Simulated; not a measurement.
## A sheet of ZrO2 under strain

A free-standing layer, 3 atoms in a cell of 3.134 × 3.134 Å at 120° (1H type), 2.33 Å between its outer nuclei, built from a prototype, its stability not tested in these runs. The program: PBE+D3(BJ), PAW, 420 eV, 12×12×1 mesh. It is strained by x per cent equally along both axes, atoms relaxed; y is the tensile stress along x per length. The small cell can't ripple, as a free sheet would under compression.

```tsv
x (%)	y (N/m)
-4.0	-10.78
-2.0	-5.04
0.0	-0.01
2.0	4.35
4.0	8.08
7.0	?
```

Question: Fit y = c1 x + c2 x² to the other rows, give the stiffness, and predict the missing row.

Answer: Least squares on the rows shown. y = 2.355 x − 0.08449 x². The stiffness C11 + C12 is 100 c1 = 236 N/m, and the parabola would peak at x = 14 %, far outside the rows, so that is no strength. At x = 7.0 the fit asked for gives 12.34 N/m. The run gave 12.57 N/m, so the fit is 0.23 N/m too low, 0.99 % of the span of the series, against an rms of 0.01 N/m on the fitted rows. The row lies outside the fitted range. With a term in x³ added, a fit to the same known rows predicts 12.56 N/m, so most of the miss is curvature that the known rows already hold.

Wall-clock times with 3 atoms in the input, where recorded: PBE+D3(BJ) cell relaxation, 12 s on one thread of Intel Xeon 6975P-C (Granite Rapids); PBE+D3(BJ) relaxation (5 runs), 32 to 37 s each on one thread (processor not recorded). Each time covers all that its run computed. Some hosts were shared with other jobs. The program was a development build.
